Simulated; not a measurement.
# GeBr2: one candidate of a structure search

The task: take a trial cell of GeBr2 to zero force and stress.

Computed with an electronic-structure code (DFT PBE+D3(BJ), scalar-relativistic, plane waves, PAW, unless a step's input says otherwise).

## Step 1: The structure to begin with

Symmetry: P6_3/mmc, No. 194, hexagonal system. Conventional cell: a = 3.989 Å, b = 3.989 Å, c = 14.060 Å, α = 90.00°, β = 90.00°, γ = 120.00°. Around Ge (site symmetry -3m) lie 6 Br at 2.82 Å. Around Br (site symmetry 3m) lie 3 Ge at 2.82 Å.

Coordinates:

```
CELL_PARAMETERS angstrom
3.98913 0.00000 0.00000
-1.99456 3.45469 0.00000
0.00000 0.00000 14.06017
ATOMIC_POSITIONS crystal
Ge 0.00000 0.00000 0.00000
Ge 0.00000 0.00000 0.50000
Br 0.33333 0.66667 0.11573
Br 0.66667 0.33333 0.88427
Br 0.33333 0.66667 0.38427
Br 0.66667 0.33333 0.61573
```

The start is the relaxed end of an invented cell (made as: sheets of the CoCl2 type stacked in turn (P6_3/mmc, No. 194)), taken up again for a closer look.

## Step 2: Probe: one point on a coarse mesh

File input.yaml:

```yaml
crystal:
  lattice:
    - [3.9891273, 0.0, 0.0]
    - [-1.9945636, 3.4546855, 0.0]
    - [0.0, 0.0, 14.0601665]
  atoms:
    - { symbol: Ge, position: [0.0, 0.0, 0.0] }
    - { symbol: Ge, position: [0.0, 0.0, 0.5] }
    - { symbol: Br, position: [0.3333333, 0.6666667, 0.115727] }
    - { symbol: Br, position: [0.6666667, 0.3333333, 0.884273] }
    - { symbol: Br, position: [0.3333333, 0.6666667, 0.384273] }
    - { symbol: Br, position: [0.6666667, 0.3333333, 0.615727] }
basis:
  ecutwfc: 420
kpoints:
  mp_grid: { grid: [6, 6, 2] }
hamiltonian:
  xc: pbe
  dispersion: d3bj
scf:
  occupations: { method: gaussian, width: 0.1 }
  lower_state_search: "off"
output:
  forces: true
  stress: true
  eigenvalues: true
```

On the command line:

```console
$ dft run input.yaml --threads 4 --pin off --max-ram 8192MiB --backend cpu --events-out ev --progress --plain --runs-dir out
```

What it wrote:

```text
Warning: RAYON_NUM_THREADS=4 ignored (pool sized by the plan → 4); use --threads N
Engine: dft, aarch64-unknown-linux-gnu
Pseudopotentials: kind: paw
Pseudopotential: Ge, paw, valence charge 14, recommended cutoff 420 eV (normal), Ge.paw
Pseudopotential: Br, paw, valence charge 7, recommended cutoff 420 eV (normal), Br.paw
Functional definition: PBE
  parameter kappa = 0.804
  parameter beta = 0.06672455060314922
  exchange = pbe_x(kappa = kappa, mu = beta*pi^2/3)
  correlation = pbe_c(beta = beta)
Crystal: 6 atoms, lattice volume = 193.766 Å³
Basis set: ecut = 420 eV, 3839 PW (Γ), exchange–correlation on 54×54×192 points (8 copies of the dense FFT grid, shifted against one another)
Bands: 34, of which v1, the nominal top of the filled ones, is band 28 counted from 1 (27 counted from 0)
Symmetry: 24 space group operations
Space group: P63/mmc (ITA 194), of the structure as read, at distance tolerance 5.8e-5 Å
k-points: 14 of 72
Non-local potential: Ge, projectors of the file, l = 0: 2, l = 1: 2, l = 2: 3, l = 3: 1
Non-local potential: Br, projectors of the file, l = 0: 2, l = 1: 2, l = 2: 2
PAW form: soft (Blöchl's): semilocal exchange-correlation on the pseudo side does not see the compensation charge
PAW one-centre angular grid: Ge, 590 points (default); XC on 64 Gauss nodes
PAW one-centre angular grid: Br, 110 points (default); XC on 64 Gauss nodes
Initial density: superposition of atomic densities (neutral atoms: chi_scale 0, normalization atom), corrected by the library's trained network
Initial wavefunctions: pseudopotential atomic-orbital guess
Functional: x = pbe(κ = 0.804, μ = 0.2195149727645171), c = pbe(β = 0.06672455060314922)
SCF iter   1: F=—  HF=-19727.432193 eV  |F-HF|=—  |Δ(HF+E_count)|=         —  Δρ=1.07e-3  dr2=3.42e-3  ethr=1.77e-3  ⟨swp⟩=6.8  Hψ=2007  notcnv=0
preconditioner: auto → Resta (q_TF=auto, 2.218 Å⁻¹)  ε∞=4.1  [insulator: Δε(μ)=2.162 eV  Ē_g=9.147 eV  σ=0.100 eV  W_gap=1.00  n_scr=38 (ndim 8)  ℏωp=16.0 eV  f_vac=0.145  D(μ)=0.00/eV (n_scr^D=0)  ε∞_Penn≈4.1]
SCF iter   2: F=—  HF=-19727.432384 eV  |F-HF|=—  |Δ(HF+E_count)|=   1.91e-4  Δρ=4.80e-4  dr2=4.70e-4  ethr=6.10e-6  ⟨swp⟩=2.6  Hψ=1057  notcnv=0
SCF iter   3: F=—  HF=-19727.432778 eV  |F-HF|=—  |Δ(HF+E_count)|=   3.94e-4  Δρ=1.99e-4  dr2=1.16e-4  ethr=8.39e-7  ⟨swp⟩=2.5  Hψ=803  notcnv=0
automatic band count: iteration 3 solves 33 bands in place of 34: the levels show a gap, and the empty bands left out lie too high to hold charge; the band table lists the bands solved (type scf.n_extra_bands for more)
SCF iter   4: F=—  HF=-19727.432906 eV  |F-HF|=—  |Δ(HF+E_count)|=   1.28e-4  Δρ=7.11e-5  dr2=1.13e-5  ethr=2.07e-7  ⟨swp⟩=2.0  Hψ=846  notcnv=0
SCF iter   5: F=—  HF=-19727.432864 eV  |F-HF|=—  |Δ(HF+E_count)|=   4.20e-5  Δρ=3.25e-5  dr2=2.09e-6  ethr=2.01e-8  ⟨swp⟩=2.0  Hψ=846  notcnv=0
SCF iter   6: F=-19727.432869 eV  HF=-19727.432869 eV  |F-HF|=1.65e-7  |Δ(HF+E_count)|=   4.96e-6  Δρ=4.18e-6  dr2=3.83e-8  ethr=1.79e-10  ⟨swp⟩=6.8  Hψ=2289  notcnv=0
SCF 1 converged in 6 iterations: F = -19727.432869 eV  dr2 = 3.83e-8
SCF converged after 6 iterations
Free energy (F): -19727.432869 eV
Harris-Foulkes:  -19727.432869 eV  (|F-HF|=1.65e-7)
Internal energy: -19727.432869 eV  (E = F + TS)
E sigma→0 (E₀):  -19727.432869 eV
Fermi energy:    3.853310 eV
--- Per-component energies (eV) ---
  E_band       = -520.365745
  E_kinetic    = 747.306474
  E_local      = -7568.006540  (includes V_loc(G=0)·N_el)
  E_nonlocal   = 1104.388715
  E_hartree    = 3188.969397
  E_xc         = -1205.730035
  E_vxc        = -538.305272  (∫ρ·V_xc dr)
  E_paw        = -13011.063772  (= ΣΔE_a)
  E_vpaw       = -643.684075  (= ΣTr[D̂ρ^β])
  E_aug_tail   = 0.000627  (compensation charges beyond the density's cutoff)
  E_ewald      = -2981.993109
  E_disp       = -1.304626  (pairwise vdW)
  E_smearing   = -0.000000  (= −TS)
  E_closure    = 0.000000  (closes the sum)
  Σ components = -19727.432869   (vs F -19727.432869, Δ=0.00e0)
--- Forces (eV/Å), atoms counted from 1 ---
  atom   1  Ge     0.00000000     0.00000000     0.00000000
  atom   2  Ge     0.00000000     0.00000000     0.00000000
  atom   3  Br    -0.00000000    -0.00000000     0.00412458
  atom   4  Br     0.00000000     0.00000000    -0.00412458
  atom   5  Br    -0.00000000    -0.00000000    -0.00412458
  atom   6  Br    -0.00000000     0.00000000     0.00412458
  max |Σ_I F_I| component: 1.85e-17 eV/Å
--- Stress (GPa, compression-positive) ---
        0.021929      -0.000000       0.000000
        0.000000       0.021929       0.000000
        0.000000       0.000000       0.027396
  P = ⅓ Tr σ = 0.0238 GPa (0.238 kbar)
--- Band table (eV; the first three rows and the last of 14) ---
  k-point 0: bands = ["-21.3761", "-21.3761", "-21.3761", "-21.3761", "-21.3753", "-21.3753", "-21.3729", "-21.3729", "-21.3728", "-21.3728", "-11.9445", "-11.8806", "-11.4286", "-11.3451", "-4.2250", "-4.0683", "0.4198", "1.1833", "1.1833", "1.2441", "1.2441", "1.2934", "1.3170", "1.3170", "1.3852", "1.3852", "1.7376", "2.5186", "4.9216", "5.1028", "6.1648", "6.1648", "6.2115"]
  k-point 1: bands = ["-21.3761", "-21.3761", "-21.3761", "-21.3761", "-21.3753", "-21.3753", "-21.3728", "-21.3728", "-21.3728", "-21.3728", "-11.9150", "-11.9150", "-11.3844", "-11.3844", "-4.1486", "-4.1486", "0.7423", "0.7423", "1.2066", "1.2066", "1.2066", "1.2066", "1.3582", "1.3582", "1.3582", "1.3582", "2.2423", "2.2423", "5.0132", "5.0132", "6.1880", "6.1880", "6.1880"]
  k-point 2: bands = ["-21.3772", "-21.3772", "-21.3752", "-21.3752", "-21.3746", "-21.3746", "-21.3733", "-21.3733", "-21.3726", "-21.3726", "-11.8202", "-11.7555", "-11.3642", "-11.2823", "-4.2772", "-4.1605", "-0.0041", "0.2361", "0.4918", "0.6214", "0.7740", "0.8137", "0.8300", "1.3530", "1.3798", "1.4572", "2.4034", "2.7767", "5.4919", "5.7464", "6.1791", "6.4182", "6.4400"]
  k-point 13: bands = ["-21.3778", "-21.3778", "-21.3778", "-21.3778", "-21.3722", "-21.3722", "-21.3719", "-21.3719", "-21.3719", "-21.3719", "-11.2236", "-11.2236", "-11.1513", "-11.1513", "-4.6789", "-4.6789", "-0.9480", "-0.9480", "-0.8535", "-0.8535", "-0.5399", "-0.5399", "0.7576", "0.7576", "1.1335", "1.1335", "2.4606", "2.4606", "6.6450", "6.6450", "6.7750", "6.7750", "7.3767"]
```

It took 1.5 s on 4 threads of Arm Neoverse V1, shared host; peak memory 0.51 GiB.

The probe gives pressure 0.0 GPa, largest force 0.00 eV/Å, gap on this mesh 2.14 eV. The coarse relaxation is skipped.

## Step 3: Final relaxation

input.yaml, as its differences from that of step 2:

```diff
@@ -15,3 +15,3 @@
 kpoints:
-  mp_grid: { grid: [6, 6, 2] }
+  mp_grid: { grid: [12, 12, 2] }
 hamiltonian:
@@ -20,4 +20,3 @@
 scf:
-  occupations: { method: gaussian, width: 0.1 }
-  lower_state_search: "off"
+  occupations: { method: gaussian, width: 0.02 }
 output:
@@ -26 +25,6 @@
   eigenvalues: true
+relax:
+  adjacent_minimum: "off"
+  f_tol: 0.01
+  max_steps: 80
+  cell: { stress_tol: 0.05 }
```

On the command line:

```console
$ dft run input.yaml --threads 4 --pin off --max-ram 8192MiB --backend cpu --events-out ev --progress --plain --runs-dir out
```

What it wrote:

```text
Warning: RAYON_NUM_THREADS=4 ignored (pool sized by the plan → 4); use --threads N
[... 9 set-up lines as earlier in the session ...]
Crystal: 6 atoms, lattice volume = 193.766 Å³
Basis set: ecut = 420 eV, 3839 PW (Γ), exchange–correlation on 54×54×192 points (8 copies of the dense FFT grid, shifted against one another)
Bands: 34, of which v1, the nominal top of the filled ones, is band 28 counted from 1 (27 counted from 0)
[... 2 set-up lines as earlier in the session ...]
k-points: 38 of 288
[... 8 set-up lines as earlier in the session ...]
SCF iter   1: F=—  HF=-19727.434458 eV  |F-HF|=—  |Δ(HF+E_count)|=         —  Δρ=1.05e-3  dr2=3.22e-3  ethr=1.77e-3  ⟨swp⟩=7.7  Hψ=5794  notcnv=0
preconditioner: auto → Resta (q_TF=auto, 2.218 Å⁻¹)  ε∞=4.1  [insulator: Δε(μ)=2.155 eV  Ē_g=9.147 eV  σ=0.020 eV  W_gap=1.00  n_scr=38 (ndim 8)  ℏωp=16.0 eV  f_vac=0.145  D(μ)=0.00/eV (n_scr^D=0)  ε∞_Penn≈4.1]
SCF iter   2: F=—  HF=-19727.434655 eV  |F-HF|=—  |Δ(HF+E_count)|=   1.97e-4  Δρ=4.75e-4  dr2=4.54e-4  ethr=5.75e-6  ⟨swp⟩=2.8  Hψ=3020  notcnv=0  defer=17
SCF iter   3: F=—  HF=-19727.435046 eV  |F-HF|=—  |Δ(HF+E_count)|=   3.90e-4  Δρ=1.96e-4  dr2=1.11e-4  ethr=8.11e-7  ⟨swp⟩=2.4  Hψ=2025  notcnv=0  defer=17
SCF iter   4: F=—  HF=-19727.435169 eV  |F-HF|=—  |Δ(HF+E_count)|=   1.24e-4  Δρ=6.94e-5  dr2=1.06e-5  ethr=1.98e-7  ⟨swp⟩=2.0  Hψ=2295  notcnv=0  defer=17
SCF iter   5: F=—  HF=-19727.435131 eV  |F-HF|=—  |Δ(HF+E_count)|=   3.81e-5  Δρ=3.21e-5  dr2=2.07e-6  ethr=1.89e-8  ⟨swp⟩=2.0  Hψ=2295  notcnv=0  defer=17
SCF iter   6: F=-19727.435136 eV  HF=-19727.435136 eV  |F-HF|=1.58e-7  |Δ(HF+E_count)|=   4.87e-6  Δρ=4.21e-6  dr2=3.73e-8  ethr=1.79e-10  ⟨swp⟩=7.7  Hψ=6044  notcnv=0
SCF 1 converged in 6 iterations: F = -19727.435136 eV  dr2 = 3.73e-8
relax step   1: F+E_penalty+E_count = -19727.43513638 eV  Δ(F+E_penalty+E_count) = +0.000e0 eV  max|allowed force component| = 2.936e-3 eV/Å  Δτ_max = 0.0000 Å  P = +0.014 GPa  Ω = 193.766 Å³  (6 SCF iters, dr2 threshold 1.00e-7 eV, accepted)
Initial density: handed on by an earlier stage of this run
Initial wavefunctions: pseudopotential atomic-orbital guess (no wavefunctions were taken with the density)
iter 1 solved again at ethr=1.60e-7 eV; its pass at ethr=3.10e-3 eV (dr2=8.97e-5 eV) is discarded
SCF iter   1: F=—  HF=-19727.435170 eV  |F-HF|=—  |Δ(HF+E_count)|=         —  Δρ=4.02e-6  dr2=3.54e-8  ethr=1.60e-7  ⟨swp⟩=4.3  Hψ=10002  notcnv=0
eigensolver tolerance schedule: the retry pair's looser diagonalisation over-reported the residual by 2529.55 of it (diagonalisation noise at 0.15 of the residual, at the tolerance the schedule requests for it); recorded, not acted on — ethr = c·dr2/N_el stays at c = 1.0e-1
preconditioner: auto → Resta (q_TF=auto, 2.218 Å⁻¹)  ε∞=4.1  [insulator: Δε(μ)=2.138 eV  Ē_g=9.136 eV  σ=0.020 eV  W_gap=1.00  n_scr=38 (ndim 8)  ℏωp=16.0 eV  f_vac=0.149  D(μ)=0.00/eV (n_scr^D=0)  ε∞_Penn≈4.1]
SCF iter   2: F=—  HF=-19727.435136 eV  |F-HF|=—  |Δ(HF+E_count)|=   3.41e-5  Δρ=2.69e-6  dr2=1.86e-8  ethr=6.33e-11  ⟨swp⟩=3.2  Hψ=3102  notcnv=0
SCF iter   3: F=—  HF=-19727.435136 eV  |F-HF|=—  |Δ(HF+E_count)|=   7.96e-8  Δρ=1.05e-6  dr2=3.96e-9  ethr=3.32e-11  ⟨swp⟩=2.3  Hψ=2066  notcnv=0
SCF iter   4: F=—  HF=-19727.435136 eV  |F-HF|=—  |Δ(HF+E_count)|=   1.30e-8  Δρ=4.56e-7  dr2=2.23e-10  ethr=7.07e-12  ⟨swp⟩=2.0  Hψ=2357  notcnv=0
SCF iter   5: F=-19727.435136 eV  HF=-19727.435136 eV  |F-HF|=9.09e-11  |Δ(HF+E_count)|=  8.55e-10  Δρ=1.37e-7  dr2=4.34e-11  ethr=1.00e-12  ⟨swp⟩=5.1  Hψ=4862  notcnv=0
SCF 2 converged in 5 iterations: F = -19727.435136 eV  dr2 = 4.34e-11
relax step   2: F+E_penalty+E_count = -19727.43513641 eV  Δ(F+E_penalty+E_count) = -2.650e-8 eV  max|allowed force component| = 2.943e-3 eV/Å  Δτ_max = 0.0000 Å  P = +0.014 GPa  Ω = 193.766 Å³  stress off target by 2.25e-2 GPa  SCF on the basis re-selected at this cell (its energy is not comparable with the rows above)  (5 SCF iters)
basis re-selected at this cell: Δ(F+E_penalty+E_count) = -2.650e-8 eV, ΔP = +0.000 GPa vs the last step (what re-selecting the basis moved, of the pressure what is left beyond the Pulay correction that the steps carried, after the strain that the cell walked since its last selection, with what the two solves' SCF thresholds leave and, on support functions, any second-order correction that the steps lacked; it is no measure of the basis error at this ecutwfc). This SCF's stress stands 2.25e-2 GPa from its target on what of the cell is left free (relax.cell.stress_tol is 5.00e-2 GPa) and its largest allowed force component is 2.94e-3 eV/Å (relax.f_tol is 1.00e-2 eV/Å): within both
SCF converged after 5 iterations
Free energy (F): -19727.435136 eV
Harris-Foulkes:  -19727.435136 eV  (|F-HF|=9.09e-11)
Internal energy: -19727.435136 eV  (E = F + TS)
E sigma→0 (E₀):  -19727.435136 eV
Fermi energy:    3.852806 eV
--- Per-component energies (eV) ---
  E_band       = -520.369509
  E_kinetic    = 747.281305
  E_local      = -7567.983593  (includes V_loc(G=0)·N_el)
  E_nonlocal   = 1104.390310
  E_hartree    = 3188.962641
  E_xc         = -1205.718347
  E_vxc        = -538.291396  (∫ρ·V_xc dr)
  E_paw        = -13011.070343  (= ΣΔE_a)
  E_vpaw       = -643.691704  (= ΣTr[D̂ρ^β])
  E_aug_tail   = 0.000627  (compensation charges beyond the density's cutoff)
  E_ewald      = -2981.993109
  E_disp       = -1.304626  (pairwise vdW)
  E_smearing   = -0.000000  (= −TS)
  E_closure    = -0.000000  (closes the sum)
  Σ components = -19727.435136   (vs F -19727.435136, Δ=0.00e0)
--- Forces (eV/Å), atoms counted from 1 ---
  atom   1  Ge     0.00000000    -0.00000000     0.00000000
  atom   2  Ge    -0.00000000     0.00000000     0.00000000
  atom   3  Br    -0.00000000    -0.00000000     0.00294337
  atom   4  Br     0.00000000     0.00000000    -0.00294337
  atom   5  Br    -0.00000000    -0.00000000    -0.00294337
  atom   6  Br    -0.00000000     0.00000000     0.00294337
  max |Σ_I F_I| component: 1.11e-16 eV/Å
--- Stress (GPa, compression-positive) ---
        0.009699       0.000000       0.000000
        0.000000       0.009699       0.000000
        0.000000       0.000000       0.022485
  P = ⅓ Tr σ = 0.0140 GPa (0.140 kbar)
--- Band table (eV; the first three rows and the last of 38) ---
  k-point 0: bands = ["-21.3753", "-21.3753", "-21.3753", "-21.3753", "-21.3744", "-21.3744", "-21.3720", "-21.3720", "-21.3720", "-21.3720", "-11.9452", "-11.8813", "-11.4294", "-11.3460", "-4.2249", "-4.0682", "0.4192", "1.1827", "1.1827", "1.2435", "1.2435", "1.2928", "1.3163", "1.3163", "1.3845", "1.3845", "1.7373", "2.5182", "4.9217", "5.1029", "6.1649", "6.1649", "6.2117", "6.2117"]
  k-point 1: bands = ["-21.3753", "-21.3753", "-21.3753", "-21.3753", "-21.3744", "-21.3744", "-21.3720", "-21.3720", "-21.3720", "-21.3720", "-11.9157", "-11.9157", "-11.3853", "-11.3853", "-4.1486", "-4.1486", "0.7417", "0.7417", "1.2060", "1.2060", "1.2060", "1.2060", "1.3575", "1.3575", "1.3575", "1.3575", "2.2419", "2.2419", "5.0133", "5.0133", "6.1882", "6.1882", "6.1882", "6.1882"]
  k-point 2: bands = ["-21.3755", "-21.3755", "-21.3750", "-21.3750", "-21.3742", "-21.3742", "-21.3721", "-21.3721", "-21.3720", "-21.3720", "-11.9129", "-11.8487", "-11.4121", "-11.3290", "-4.2355", "-4.0896", "0.4346", "0.6874", "0.8790", "1.0300", "1.0889", "1.0969", "1.1904", "1.3390", "1.3729", "1.4443", "2.1057", "2.6698", "5.1921", "5.3542", "6.0455", "6.2098", "6.2393", "6.2903"]
  k-point 37: bands = ["-21.3770", "-21.3770", "-21.3770", "-21.3770", "-21.3713", "-21.3713", "-21.3711", "-21.3711", "-21.3711", "-21.3711", "-11.2245", "-11.2245", "-11.1522", "-11.1522", "-4.6786", "-4.6786", "-0.9484", "-0.9484", "-0.8539", "-0.8539", "-0.5403", "-0.5403", "0.7570", "0.7570", "1.1328", "1.1328", "2.4601", "2.4601", "6.6449", "6.6449", "6.7749", "6.7749", "7.3767", "7.3767"]
--- Relaxed structure (1 steps of the walk, 1 accepted, 1 SCFs on fresh bases) ---
  F+E_penalty+E_count = -19727.43513641 eV   max|allowed force component| = 2.943e-3 eV/Å   (the final SCF, on the basis selected at the relaxed cell)
  cell:  # Å, volume = 193.7657 Å³
    - [3.9891272533904973, -2.886751348870408e-8, 0.0]
    - [-1.9945636016952486, 3.454685554798771, 0.0]
    - [0.0, 0.0, 14.0601665]
  atoms:
    - { symbol: Ge, position: [0.0, 0.0, 0.0] }
    - { symbol: Ge, position: [0.0, 0.0, 0.5] }
    - { symbol: Br, position: [0.3333333333333333, 0.6666666666666666, 0.11572700000000001] }
    - { symbol: Br, position: [0.6666666666666666, 0.3333333333333333, 0.884273] }
    - { symbol: Br, position: [0.3333333333333333, 0.6666666666666666, 0.38427300000000003] }
    - { symbol: Br, position: [0.6666666666666666, 0.3333333333333333, 0.615727] }
```

It took 7.7 s on 4 threads of Arm Neoverse V1, shared host; peak memory 0.61 GiB.

Step by step:

```
step  E - E(step 1) (eV/cell)  largest force component (eV/Å)  pressure (GPa)  volume (Å³)
   1                   0.0000                          0.0029            0.01       193.77
   2                   0.0000                          0.0029            0.01       193.77
```

Step 1 is the start. Step 2 repeats the geometry before it on a plane-wave basis chosen anew for that cell, so its energy need not be comparable with the rows above.

|  | before | after | change |
| --- | --- | --- | --- |
| a (Å) | 3.989 | 3.989 | 0.0 % |
| b (Å) | 3.989 | 3.989 | 0.0 % |
| c (Å) | 14.060 | 14.060 | 0.0 % |
| volume (Å³/atom) | 32.29 | 32.29 | 0.0 % |
| shortest distance (Å) | 2.820 | 2.820 | 0.0 % |
| space group (0.01 Å) | P6_3/mmc | P6_3/mmc | same |

The run keeps the 24 symmetry operations of the start, so it could not have lowered the symmetry.

(Part 1 of 2 ends here.)
